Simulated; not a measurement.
**RuF3 in the ReO3-type structure**

Level of theory: DFT, PBE, scalar-relativistic, collinear spin; plane waves to 420 eV with PAW datasets, Γ-centred 8×8×8 mesh, 0.05 eV Gaussian smearing; PAW files: the program's generated set soft_2.

```
Ru F
1.0
     4.02776    0.00000    0.00000
     0.00000    4.02776    0.00000
     0.00000    0.00000    4.02776
Ru F
1 3
Direct
  0.00000 0.00000 0.00000
  0.50000 0.00000 0.00000
  0.00000 0.00000 0.50000
  0.00000 0.50000 0.00000
```

This is a trial structure; measured cells of the compound in the Crystallography Open Database are in space group R-3c. The ideal cubic cell shuts out tilts of the octahedra, which such structures often take.

Magnetic state: ferromagnetic, site spin moments Ru 1.27; F 0.09 μB.

Cell and atoms are those of this level's equilibrium.

Path: Γ–X–M–Γ–R–X | R–M, with Γ = (0.000, 0.000, 0.000), X = (0.000, 0.500, 0.000), M = (0.500, 0.500, 0.000), R = (0.500, 0.500, 0.500) in reciprocal vectors of the calculation's cell.

Q: Is it a metal or an insulator, and if it has a gap, where are the band edges on this path?

A: A metal: bands cross the Fermi level.

Levels between -6 and 6 eV from the Fermi level at the path's named points:
| point | spin | below E_F (eV) | above E_F (eV) |
| --- | --- | --- | --- |
| Γ | up | -4.76 -4.76 -4.76 -4.69 -4.69 -4.69 -2.40 -2.40 -2.40 -0.92 -0.92 | 3.65 |
| Γ | down | -4.59 -4.59 -4.59 -4.48 -4.48 -4.48 -1.12 -1.12 -1.12 | 0.27 0.27 3.84 |
| X | up | -5.74 -5.74 -5.33 -4.79 -4.72 -4.72 -2.38 -1.07 -1.07 -0.91 | 1.28 |
| X | down | -5.36 -5.36 -5.14 -4.59 -4.53 -4.53 -1.10 | 0.06 0.06 0.28 2.25 |
| M | up | -5.72 -5.72 -5.04 -5.04 -4.13 -1.07 -1.07 -0.40 | 0.11 3.15 |
| M | down | -5.34 -5.34 -4.84 -4.84 -3.92 | 0.07 0.07 0.76 1.20 4.04 |
| R | up | -4.13 -4.13 -4.13 -0.39 -0.39 -0.39 | 3.15 3.15 |
| R | down | -3.92 -3.92 -3.92 | 0.77 0.77 0.77 4.04 4.04 |

The equation of state at this level isn't smooth, a sign that the magnetic state shifts with volume and isn't converged in the mesh. The run wasn't fully tested for a lower electronic state. Site moments are of spin, integrated over atomic spheres. The moments were started parallel, and the real magnetic order may be another.

Timing: 8 of the runs behind this (inputs of 4 atoms) needed 4 to 25 s of wall time each (median 5.5 s), on 2 threads of Arm Neoverse V2. Launch command: `dft run input.yaml --threads 2 --pin off --max-ram 2662MiB --backend cpu --events-out ev --progress --plain --runs-dir out`. The hosts were shared, so the times are rough. The program was a development build.
